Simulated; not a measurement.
Here are 7 structures of GaSb, each relaxed with r2SCAN (a plane-wave code). Simulated, non-magnetic, generated structures, which need not be known phases.

4H polytype:
```
CELL_PARAMETERS angstrom
4.33014 0.00000 0.00000
-2.16507 3.75001 0.00000
0.00000 0.00000 14.19214
ATOMIC_POSITIONS crystal
Ga 0.00000 0.00000 0.00044
Ga 0.33333 0.66667 0.24972
Ga 0.00000 0.00000 0.50044
Ga 0.66667 0.33333 0.74972
Sb 0.00000 0.00000 0.18708
Sb 0.33333 0.66667 0.43777
Sb 0.00000 0.00000 0.68708
Sb 0.66667 0.33333 0.93777
```

CsCl type:
```
CELL_PARAMETERS angstrom
3.58182 0.00000 0.00000
0.00000 3.58182 0.00000
0.00000 0.00000 3.58182
ATOMIC_POSITIONS crystal
Ga 0.00000 0.00000 0.00000
Sb 0.50000 0.50000 0.50000
```

h-MgO type:
```
CELL_PARAMETERS angstrom
4.68863 0.00000 0.00000
-2.34431 4.06047 0.00000
0.00000 0.00000 5.91485
ATOMIC_POSITIONS crystal
Ga 0.33333 0.66667 0.25000
Ga 0.66667 0.33333 0.75000
Sb 0.66667 0.33333 0.25000
Sb 0.33333 0.66667 0.75000
```

NiAs type:
```
CELL_PARAMETERS angstrom
3.98143 0.00000 0.00000
-1.99072 3.44802 0.00000
0.00000 0.00000 6.94765
ATOMIC_POSITIONS crystal
Ga 0.00000 0.00000 0.00000
Ga 0.00000 0.00000 0.50000
Sb 0.33333 0.66667 0.25000
Sb 0.66667 0.33333 0.75000
```

rocksalt:
```
CELL_PARAMETERS angstrom
0.00000 2.87312 2.87312
2.87312 0.00000 2.87312
2.87312 2.87312 0.00000
ATOMIC_POSITIONS crystal
Ga 0.00000 0.00000 0.00000
Sb 0.50000 0.50000 0.50000
```

wurtzite:
```
CELL_PARAMETERS angstrom
4.32364 0.00000 0.00000
-2.16182 3.74438 0.00000
0.00000 0.00000 7.11996
ATOMIC_POSITIONS crystal
Ga 0.33333 0.66667 0.00045
Ga 0.66667 0.33333 0.50045
Sb 0.33333 0.66667 0.37455
Sb 0.66667 0.33333 0.87455
```

zincblende:
```
CELL_PARAMETERS angstrom
0.00000 3.06588 3.06588
3.06588 0.00000 3.06588
3.06588 3.06588 0.00000
ATOMIC_POSITIONS crystal
Ga 0.00000 0.00000 0.00000
Sb 0.25000 0.25000 0.25000
```

Q: Which is lowest in energy with r2SCAN, and by how much?

A: With r2SCAN the two lowest, zincblende and 4H polytype, differ by 3 meV an atom, less than the 22 meV that these k meshes can be trusted to. Other structures, not computed here, could lie lower. In meV an atom: zincblende, 0; 4H polytype, 3; wurtzite, 10; rocksalt, 283; NiAs type, 323; h-MgO type, 335; CsCl type, 516.

Q: Does the order change among the functionals that relaxed these cells?

A: It can't be told. With PBE the lowest cells aren't resolved. PBE: 4H polytype 0, CsCl type 293, h-MgO type 246, NiAs type 214, rocksalt 183, wurtzite 6, zincblende 1 meV an atom.

Q: What gaps does r2SCAN give on these cells?

A: 4H polytype: 0.42 d (Γ); CsCl type: none (overlap 4.48); h-MgO type: none (overlap 1.86); NiAs type: none (overlap 3.98); rocksalt: none (overlap 3.45); wurtzite: 0.41 d (Γ); zincblende: 0.41 d (Γ) (eV; d direct, i indirect).

Q: What gaps does PBE give on these cells?

A: 4H polytype: 0; CsCl type: none (overlap 4.28); h-MgO type: none (overlap 1.76); NiAs type: none (overlap 3.83); rocksalt: none (overlap 3.28); wurtzite: 0; zincblende: 0 (eV; d direct, i indirect).

No spin-orbit coupling is included; it can move band edges with weight on the heavy atoms by tenths of an eV.

Overlapping bands make a metal at that level, for which these meshes are coarse; small forces, stresses and energy differences are uncertain.

Wall times with 2 to 8 atoms in the input: PBE band structure (7 runs), 1.5 to 42 s each; r2SCAN single point (7 runs), 3.1 to 48 s each; r2SCAN relaxation (7 runs), 6.6 s to 1.7 min each; PBE relaxation (7 runs), 2.7 to 50 s each. They ran on 2 to 4 threads of various AMD EPYC and Arm Neoverse processors (where recorded). Launch command of the longest: `dft run input.yaml --threads 2 --pin off --max-ram 2211MiB --backend cpu --events-out ev --progress --plain --runs-dir out`. Each time covers all that its run computed. Some hosts were shared, and the program was a development build.
